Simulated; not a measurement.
The guess for Si2P3 was proposed by analogy with related compounds (Imm2, No. 44). Its size is a guess.

Space group Imm2 (No. 44). a = 3.610 Å, b = 10.820 Å, c = 5.100 Å, α = 90.00°, β = 90.00°, γ = 90.00°
```tsv
atom	site	symmetry	x	y	z
Si	4d	m..	0.0000	0.3333	0.0000
P	4d	m..	0.0000	0.1667	0.2500
P	2b	mm2	0.5000	0.0000	0.7500
```

Level of theory: DFT PBE, scalar-relativistic, plane waves, PAW. Cutoff 420 eV, Gaussian smearing, Γ-centred meshes. Cell and atoms relax first on a coarse mesh, the cell is then made exact in the group found at 0.06 to 0.08 Å, and last on a converged mesh; the steps can't lower the symmetry of their start. No spin polarisation.

A guess keeps its type if space group and coordination stay and the shape of the cell changes little (axis ratios within about 15 %, angles within 6°); the volume may change.

Problem. Does this structure survive the relaxation?

Solution. It keeps its type. The symmetry stays Imm2 (No. 44). The volume per atom grows by 1.4 %, from 19.9 to 20.2 Å³. The shortest distance goes from 2.21 Å (Si–P) to 2.26 Å (Si–P). Counting neighbours within 15 % of an atom's shortest distance, the start has P 2/3, Si 4 and the end P 2/3, Si 4.

The last run used a 10×10×10 mesh for its 5-atom cell and Gaussian smearing of 0.10 eV. An odd number of electrons in the primitive cell allows no gap without spin; a larger cell or a magnetic state could open one. The cell is a metal run without spin; a magnetic state may lie lower. A structure relaxed within its symmetry needn't be a true minimum. Another cell of the same search, in P-3m1, lies 106 meV/atom lower, so this cell isn't the stable form at this level.

In counts of neighbours, a slash parts the counts of unlike sites.

Cost: 3 of the runs behind this (PBE cell relaxation; inputs of 5 to 10 atoms) took 38 s to 5.5 min of wall time each, on one thread of Intel Xeon at 2.5 GHz (Skylake/Cascade Lake). Launch command: `dft run input.yaml --threads 1 --pin off --max-ram 2560MiB --backend cpu --events-out ev --progress --plain --runs-dir out`. The hosts were shared with other jobs. The program was a development build.
